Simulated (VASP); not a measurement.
# Settings for Mg: equation of state

Mg, Im-3m (no. 229), 1 atom in the cell. RevPBE; PAW potentials Mg (PBE set). VASP 6.6.1.

Wanted: equilibrium volume within 0.5 %; bulk modulus within 2.5 %.

What the run is for: choice of potentials; Volumes (times the given one): 0.91, 0.94, 0.97, 1, 1.03, 1.06, 1.09.

## Potentials and cutoff

| Potentials and cutoff | Equilibrium volume (Å³/atom) | Bulk modulus (GPa) |
|---|---|---|
| Mg_sv_GW, ENCUT 690 | 23.62 | 33.75 |
| Mg_sv, ENCUT 790 | 23.66 | 33.58 |
| Mg_pv, ENCUT 650 | 23.65 | 33.44 |
| Mg, ENCUT 450 | 23.53 | 33.81 |
| Mg_GW, ENCUT 450 | 23.53 | 33.8 |

Chosen: Mg, ENCUT 450; it ran faster than the first row here, though the host's load varied.

## All choices together

| Input | Equilibrium volume (Å³/atom) | Bulk modulus (GPa) | Time (s) |
|---|---|---|---|
| chosen settings | 23.53 | 33.81 | 43 |
| reference settings throughout | 23.62 | 33.75 | 131 |

The tolerance is met.

## The input

INCAR:
```
SYSTEM = Mg
GGA      = RE             ! functional
ISMEAR   = 1              ! smearing method
SIGMA    = 0.1            ! smearing width, eV
LWAVE    = .FALSE.        ! write WAVECAR
LCHARG   = .FALSE.        ! write CHGCAR
ISIF     = 2              ! what is computed and relaxed
NSW      = 0              ! ionic steps
ENCUT    = 450            ! plane-wave cutoff, eV
PREC     = Accurate       ! precision mode
LASPH    = .TRUE.         ! aspherical terms in the spheres
LREAL    = .FALSE.        ! projectors in reciprocal space
ALGO     = Normal         ! electronic algorithm
EDIFF    = 1E-7           ! SCF threshold, eV
NELM     = 120            ! most SCF steps
GGA_COMPAT= .FALSE.       
```

KPOINTS:
```
k-points
0
Gamma
  13 13 13
```

POSCAR.step1:
```
Mg
1.0
   -1.7179011731      1.7179011731      1.7179011731
    1.7179011731     -1.7179011731      1.7179011731
    1.7179011731      1.7179011731     -1.7179011731
Mg
1
Direct
    0.0000000000      0.0000000000      0.0000000000
```

POSCAR.step2:
```
Mg
1.0
   -1.7365754750      1.7365754750      1.7365754750
    1.7365754750     -1.7365754750      1.7365754750
    1.7365754750      1.7365754750     -1.7365754750
Mg
1
Direct
    0.0000000000      0.0000000000      0.0000000000
```

POSCAR.step3:
```
Mg
1.0
   -1.7548565603      1.7548565603      1.7548565603
    1.7548565603     -1.7548565603      1.7548565603
    1.7548565603      1.7548565603     -1.7548565603
Mg
1
Direct
    0.0000000000      0.0000000000      0.0000000000
```

POSCAR.step4:
```
Mg
1.0
   -1.7727644967      1.7727644967      1.7727644967
    1.7727644967     -1.7727644967      1.7727644967
    1.7727644967      1.7727644967     -1.7727644967
Mg
1
Direct
    0.0000000000      0.0000000000      0.0000000000
```

POSCAR.step5:
```
Mg
1.0
   -1.7903177620      1.7903177620      1.7903177620
    1.7903177620     -1.7903177620      1.7903177620
    1.7903177620      1.7903177620     -1.7903177620
Mg
1
Direct
    0.0000000000      0.0000000000      0.0000000000
```

POSCAR.step6:
```
Mg
1.0
   -1.8075334120      1.8075334120      1.8075334120
    1.8075334120     -1.8075334120      1.8075334120
    1.8075334120      1.8075334120     -1.8075334120
Mg
1
Direct
    0.0000000000      0.0000000000      0.0000000000
```

POSCAR.step7:
```
Mg
1.0
   -1.8244272268      1.8244272268      1.8244272268
    1.8244272268     -1.8244272268      1.8244272268
    1.8244272268      1.8244272268     -1.8244272268
Mg
1
Direct
    0.0000000000      0.0000000000      0.0000000000
```

Commands (each step's output is kept before the next begins):
```
cat potpaw_PBE.64/Mg/POTCAR > POTCAR
cp POSCAR.step1 POSCAR
mpirun -np 1 vasp_std > vasp.out
cp POSCAR.step2 POSCAR
mpirun -np 1 vasp_std > vasp.out
cp POSCAR.step3 POSCAR
mpirun -np 1 vasp_std > vasp.out
cp POSCAR.step4 POSCAR
mpirun -np 1 vasp_std > vasp.out
cp POSCAR.step5 POSCAR
mpirun -np 1 vasp_std > vasp.out
cp POSCAR.step6 POSCAR
mpirun -np 1 vasp_std > vasp.out
cp POSCAR.step7 POSCAR
mpirun -np 1 vasp_std > vasp.out
```

Limits: Total energies under different potentials can't be compared; the cell and the gap can.

The chosen input took VASP 6.6.1 43 s on 1 core (AMD EPYC 7R43 (Zen 3)), a shared host.
